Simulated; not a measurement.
# CaEu3Ag14: frames of a relaxation, Ca_Ag, charge +0, atoms relaxed at the host's cell

Computed with a plane-wave PAW code (scalar-relativistic, PAW set soft_2): PBEsol, collinear spin, 420 eV cutoff, k-mesh 3×3×3.

Positions in Å and forces in eV/Å; free energies count from the last frame.

```
18
Lattice="-2.766 4.790 -4.609 5.532 0.000 -4.609 -2.766 -4.790 -4.609" Properties=species:S:1:pos:R:3:forces:R:3 pbc="T T T" step=1 dE=0.622eV
Eu   -0.026   -0.002   -9.323    0.008   -0.858    0.028
Eu    0.028    0.041   -4.560   -0.582    0.153   -0.068
Eu   -5.527    0.005   -9.193    0.552    0.262   -0.057
Ca    2.804   -1.679   -4.595   -0.357    0.165   -0.388
Ag    0.000    3.194   -4.609    0.004   -0.033   -0.152
Ag    2.766   -1.597   -9.218   -0.013    0.108   -0.124
Ag   -2.814    1.592   -4.486    0.341   -0.177   -1.379
Ag    2.809    1.546   -4.619   -0.147    0.154    0.126
Ag   -2.788    1.590   -9.237    0.116   -0.010   -0.163
Ag    2.759    0.019   -6.896    0.054   -0.344   -0.177
Ag    2.763   -0.095   -2.357   -0.042    0.932    0.647
Ag   -2.766    0.000   -6.913   -0.013   -0.046    0.114
Ag    1.437    2.397   -6.982   -0.462    0.029    1.383
Ag   -1.383   -2.395   -6.913    0.121   -0.135   -0.097
Ag    4.093   -2.461   -6.957    0.239   -0.005   -0.123
Ag   -4.149   -2.395   -6.913    0.305    0.102    0.142
Ag    1.372   -2.376   -6.940   -0.412   -0.283   -0.209
Ag   -1.502    2.405   -6.905    0.288   -0.013    0.497
```

```
18
Lattice="-2.766 4.790 -4.609 5.532 0.000 -4.609 -2.766 -4.790 -4.609" Properties=species:S:1:pos:R:3:forces:R:3 pbc="T T T" step=2 dE=0.094eV
Eu   -0.012   -0.193   -9.311    0.062    0.018    0.062
Eu   -0.116    0.072   -4.576   -0.166    0.055   -0.017
Eu   -5.405    0.071   -9.197    0.039   -0.004   -0.015
Ca    2.729   -1.627   -4.610    0.129   -0.006    0.077
Ag    0.002    3.191   -4.599   -0.029    0.020    0.206
Ag    2.770   -1.594   -9.256    0.019   -0.030    0.035
Ag   -2.838    1.606   -4.617   -0.196    0.077    0.206
Ag    2.765    1.512   -4.616   -0.015   -0.228   -0.127
Ag   -2.697    1.622   -9.236    0.108    0.129    0.264
Ag    2.746   -0.019   -6.963   -0.032    0.147   -0.199
Ag    2.761    0.040   -2.234    0.015   -0.453   -0.030
Ag   -2.746   -0.002   -6.910    0.031    0.007   -0.122
Ag    1.381    2.386   -6.851    0.047   -0.100    0.021
Ag   -1.374   -2.414   -6.929   -0.157    0.138    0.015
Ag    4.137   -2.451   -6.987   -0.042    0.127   -0.104
Ag   -4.140   -2.407   -6.917   -0.169   -0.104   -0.064
Ag    1.344   -2.430   -6.996    0.330    0.181   -0.120
Ag   -1.430    2.425   -6.814    0.026    0.026   -0.087
```

```
18
Lattice="-2.766 4.790 -4.609 5.532 0.000 -4.609 -2.766 -4.790 -4.609" Properties=species:S:1:pos:R:3:forces:R:3 pbc="T T T" step=4 dE=0.000eV
Eu   -0.007   -0.229   -9.226    0.000    0.002    0.002
Eu   -0.195    0.097   -4.613    0.003    0.000   -0.001
Eu   -5.350    0.097   -9.222   -0.002   -0.001   -0.001
Ca    2.758   -1.609   -4.614    0.001    0.000    0.000
Ag   -0.007    3.182   -4.537    0.000   -0.001    0.000
Ag    2.759   -1.609   -9.300   -0.001    0.000    0.000
Ag   -2.924    1.672   -4.614    0.001    0.000    0.000
Ag    2.759    1.410   -4.614    0.000    0.002   -0.001
Ag   -2.621    1.673   -9.223   -0.002   -0.001    0.000
Ag    2.700   -0.010   -7.039    0.000    0.000   -0.001
Ag    2.815   -0.010   -2.189    0.002    0.001    0.004
Ag   -2.772    0.023   -6.919    0.000    0.000    0.001
Ag    1.349    2.333   -6.798   -0.001   -0.001    0.002
Ag   -1.359   -2.423   -6.918   -0.001   -0.001   -0.001
Ag    4.172   -2.358   -7.039    0.001    0.001   -0.003
Ag   -4.185   -2.425   -6.918   -0.001    0.000    0.000
Ag    1.404   -2.458   -7.039    0.000    0.000   -0.003
Ag   -1.420    2.433   -6.798    0.000    0.000    0.002
```

Caveats: 4f shell without a U, which puts 4f levels too near the Fermi level; open f or d shells may hold a state above the lowest.

Wall-clock times: PBEsol single point (18 atoms), 22 s; PBEsol cell relaxation (6 atoms), 47 s; PBEsol relaxation (18 atoms), 5.2 min. They ran on 8 threads of Arm Neoverse V2. Launch command: `dft run input.yaml --threads 8 --pin off --max-ram 14336MiB --backend cpu --events-out ev --progress --plain --runs-dir out`. This isn't a like-for-like benchmark. The machines were shared, so the times are rough. The program was a development build.
